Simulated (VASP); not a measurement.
# C: phonons at the zone centre

C, P6_3/mmc (no. 194), 4 atoms in the cell. PBE with D3(BJ), zone-centre phonons; PAW potentials C (PBE set).

Geometry: relaxed with this functional.

## Input

INCAR:
```
SYSTEM = C
ALGO     = Normal         ! electronic algorithm
EDIFF    = 1E-8           ! SCF threshold, eV
ENCUT    = 720            ! plane-wave cutoff, eV
GGA      = PE             ! functional
IBRION   = 6              ! ionic algorithm
ISIF     = 2              ! what is computed and relaxed
ISMEAR   = 1              ! smearing method
IVDW     = 12             ! dispersion correction
KPAR     = 4            
LASPH    = .True.         ! aspherical terms in the spheres
LCHARG   = .False.        ! write CHGCAR
LREAL    = .False.        ! projectors in reciprocal space
LWAVE    = .False.        ! write WAVECAR
NELM     = 120            ! most SCF steps
NFREE    = 2            
NSW      = 1              ! ionic steps
POTIM    = 0.015          ! step
PREC     = Accurate       ! precision mode
SIGMA    = 0.2            ! smearing width, eV
```

KPOINTS:
```
Automatic mesh
0
Gamma
  24 24 8
  0 0 0
```

POSCAR:
```
C
1.0
    2.4648521930      0.0000000000      0.0000000000
   -1.2324260965      2.1346246157      0.0000000000
    0.0000000000      0.0000000000      6.6737938335
C
4
Direct
    0.0000000000      0.0000000000      0.2500000000
    0.0000000000      0.0000000000      0.7500000000
    0.3333333333      0.6666666667      0.2500000000
    0.6666666667      0.3333333333      0.7500000000
```

Commands:
```
cat potpaw_PBE.64/C/POTCAR > POTCAR
mpirun -np 4 vasp_std > vasp.out
```

## Result

- Highest optical mode (cm⁻¹): 1566
- Lowest optical mode (cm⁻¹, negative if imaginary): 41

Optical modes at the zone centre:

| cm⁻¹ |
|---|
| 40.6 |
| 40.6 |
| 131.2 |
| 865.5 |
| 870.4 |
| 1561.9 |
| 1561.9 |
| 1566.2 |
| 1566.2 |

Limits: the cell was relaxed beforehand at a higher cutoff and on a dense mesh; whether these settings would do for relaxing it wasn't tried.

VASP 6.6.1 took 780 s on 4 cores (Intel Xeon Platinum 8259CL @ 2.50GHz (Skylake/Cascade Lake)), a shared host.
